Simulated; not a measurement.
Level of theory: DFT PBE, scalar-relativistic, plane waves, PAW. Settings: cutoff 420 eV, Γ-centred meshes spaced at most about 0.3 Å⁻¹, and about 0.25 Å⁻¹ or finer for metals (2π included), Gaussian smearing. No spin polarisation.

Temperature and zero-point effects are left out.

Question: Order these relaxed structures of Zr2SiC2 by energy, lowest first, with the energy over the lowest of them.
1.

Space group P1 (No. 1). a = 3.902 Å, b = 3.940 Å, c = 6.204 Å, α = 107.41°, β = 91.46°, γ = 118.08°
```csv
atom,site,symmetry,x,y,z
Zr,1a,1,0.2296,0.4542,0.2002
Zr,1a,1,0.7554,0.5518,0.8002
Si,1a,1,0.0549,0.9782,0.5006
C,1a,1,0.0868,0.2214,0.8176
C,1a,1,0.8733,0.7944,0.1814
```

2.

Space group Immm (No. 71). a = 3.101 Å, b = 5.466 Å, c = 7.256 Å, α = 90.00°, β = 90.00°, γ = 90.00°
| atom | site | symmetry | x | y | z |
| --- | --- | --- | --- | --- | --- |
| Zr | 4j | mm2 | 0.0000 | 0.5000 | 0.8050 |
| Si | 2a | mmm | 0.0000 | 0.0000 | 0.0000 |
| C | 4h | m2m | 0.5000 | 0.7451 | 0.0000 |

Answer: 1 (0 meV/atom), 2 (129 meV/atom). Counting C atoms around Si and Zr (those within 1.25 times the shortest such distance or 1.15 times the sum of covalent radii): cell 1 has Zr 4, Si 2; cell 2 has Zr 6, Si 4. Origin: cell 1, invented, then shaken at random and relaxed again; cell 2, invented.

Cells relaxed within their symmetry can be saddle points. Some candidate types were left out of the draw beforehand, so a known form may be missing.
